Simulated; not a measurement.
Level of theory: DFT PBE, scalar-relativistic, plane waves, PAW. Settings: cutoff 420 eV, Γ-centred meshes spaced at most about 0.3 Å⁻¹, and about 0.25 Å⁻¹ or finer for metals (2π included), Gaussian smearing. No spin polarisation.

Each guess is relaxed in cell and atoms at zero pressure, on a coarse mesh first where it starts far from rest and then on a converged one. The steps can't lower the symmetry of the start, but it can rise. Energies are static (0 K, no zero-point motion).

Two unrelaxed guesses for Zr2TiN3:

A. (collinear spin from parallel moments)

```cif
data_structure
_symmetry_space_group_name_H-M 'I4/mmm'
_symmetry_Int_Tables_number 139
_cell_length_a 3.3387
_cell_length_b 3.3387
_cell_length_c 14.1648
_cell_angle_alpha 90.000
_cell_angle_beta 90.000
_cell_angle_gamma 90.000
_cell_volume 157.89
loop_
_atom_site_label
_atom_site_type_symbol
_atom_site_symmetry_multiplicity
_atom_site_Wyckoff_symbol
_atom_site_fract_x
_atom_site_fract_y
_atom_site_fract_z
_atom_site_occupancy
Zr1 Zr 4 e 0.50000 0.50000 0.16667 1
Ti1 Ti 2 a 0.00000 0.00000 0.00000 1
N1 N 4 e 0.50000 0.50000 0.33333 1
N2 N 2 b 0.50000 0.50000 0.00000 1
```

B. (collinear spin from parallel moments)

```cif
data_structure
_symmetry_space_group_name_H-M 'I4/mmm'
_symmetry_Int_Tables_number 139
_cell_length_a 3.3387
_cell_length_b 3.3387
_cell_length_c 14.1648
_cell_angle_alpha 90.000
_cell_angle_beta 90.000
_cell_angle_gamma 90.000
_cell_volume 157.89
loop_
_atom_site_label
_atom_site_type_symbol
_atom_site_symmetry_multiplicity
_atom_site_Wyckoff_symbol
_atom_site_fract_x
_atom_site_fract_y
_atom_site_fract_z
_atom_site_occupancy
Zr1 Zr 4 e 0.50000 0.50000 0.33333 1
Ti1 Ti 2 b 0.50000 0.50000 0.00000 1
N1 N 4 e 0.50000 0.50000 0.16667 1
N2 N 2 a 0.00000 0.00000 0.00000 1
```

Problem. Do they relax into the same structure? If not, which is lower?

Solution. Yes. Both fall into one structure. A: I4/mmm at 13.2 Å³/atom → I4/mmm at 11.4 Å³/atom; B: I4/mmm at 13.2 Å³/atom → I4/mmm at 11.4 Å³/atom. Conventional cell: a = 3.187 Å, c = 13.488 Å. Zr is surrounded by 6 N at 2.17–2.36 Å, 4 Ti at 3.13 Å and 8 Zr at 3.19–3.29 Å; around Ti lie 6 N at 2.21–2.25 Å and 8 Zr at 3.13 Å; N on a site of symmetry 4mm has 1 Ti at 2.21 Å and 5 Zr at 2.25–2.36 Å; N on a site of symmetry 4/mmm is surrounded by 2 Zr at 2.17 Å and 4 Ti at 2.25 Å.

```yaml
crystal:
  lattice:
    - [-1.59369, 1.59369, 6.74377]
    - [1.59369, -1.59369, 6.74377]
    - [1.59369, 1.59369, -6.74377]
  atoms:
    - { symbol: Zr, position: [0.66094, 0.66094, 0.00000] }
    - { symbol: Zr, position: [0.33906, 0.33906, 0.00000] }
    - { symbol: Ti, position: [0.00000, 0.00000, 0.00000] }
    - { symbol: N, position: [0.83592, 0.83592, 0.00000] }
    - { symbol: N, position: [0.50000, 0.50000, 0.00000] }
    - { symbol: N, position: [0.16408, 0.16408, 0.00000] }
```

Ends held by symmetry can be saddle points. This end isn't the lowest form computed: that has Zr and Ti ordered on rock salt sites, space group P-3m1 (No. 164) and lies 10 meV/atom below it. Some candidate types were left out of the draw beforehand, so a known form may be missing.
